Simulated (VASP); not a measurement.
Write the native input for VASP 6.6.1 that does the following.

| Quantity | Value |
| --- | --- |
| Task | relaxation of cell and atoms |
| Functional | PBE |
| Potentials or basis | VASP PAW PBE potentials, release 64 (Cd, O) |
| Cutoff | 520 eV |
| k mesh | 14 × 14 × 14 |
| Occupations | gaussian, width 0.1 eV |
| Spin | no spin polarisation |
| Target pressure | 0.0001 GPa |
| Further INCAR settings | ALGO = Normal; EDIFF = 1e-07; IBRION = 2; EDIFFG = -0.002; NSW = 80; ISIF = 3 |
| Target pressure | 0.0001 GPa |

The structure of CdO lies in POSCAR:

```
CdO                                     
1.0
    2.9392385342     -0.0000000000      0.0000000000
   -0.0000000000      2.9392385342     -0.0000000000
    0.0000000000     -0.0000000000      2.9392385342
  Cd              O             
     1     1
Direct
     0.0000000000000000    0.0000000000000000    0.0000000000000000
     0.5000000000000000    0.5000000000000000    0.5000000000000000
```

The cell was built by a generator and needn't be a form met in nature.

These files were run (other wordings do the same):

INCAR

```
PREC = Accurate
ENCUT = 520
EDIFF = 1E-7
ISMEAR = 0
SIGMA = 0.1
LREAL = False
LASPH = True
NELM = 60
ALGO = Normal
ISIF = 3
LWAVE = False
LCHARG = False
GGA = PE
IBRION = 2
NSW = 80
EDIFFG = -0.002
PSTRESS = 0.001
```

KPOINTS

```
Automatic mesh
0
Gamma
  14 14 14
```

Potentials or basis: VASP PAW PBE potentials, release 64 (Cd, O).

Run with:

```bash
$ cat potpaw_PBE.64/Cd/POTCAR potpaw_PBE.64/O/POTCAR > POTCAR
$ mpirun -np 1 vasp_std > vasp.out
```

Results of the run:

```json
{
 "Relaxed volume": "12.72 Å³/atom",
 "Relaxed cell": "a = 2.941 Å, b = 2.941 Å, c = 2.941 Å, α = 90.00°, β = 90.00°, γ = 90.00°",
 "Space group after relaxing (to 0.05 Å)": "Pm-3m (No. 221)",
 "Energy change on relaxing (the enthalpy is what falls)": "-0.0 meV/atom",
 "Ionic steps": "3",
 "Pressure after relaxing": "0.0 GPa",
 "Band gap on the k mesh": "none (metal or under the smearing width)"
}
```

Caveat: the cell is relaxed towards a set pressure, so the enthalpy falls and the energy may rise.

It took 42 s on 1 thread of Intel(R) Xeon(R) Platinum 8259CL CPU @ 2.50GHz (Skylake/Cascade Lake), with other jobs on the host, peak memory 0.17 GiB.
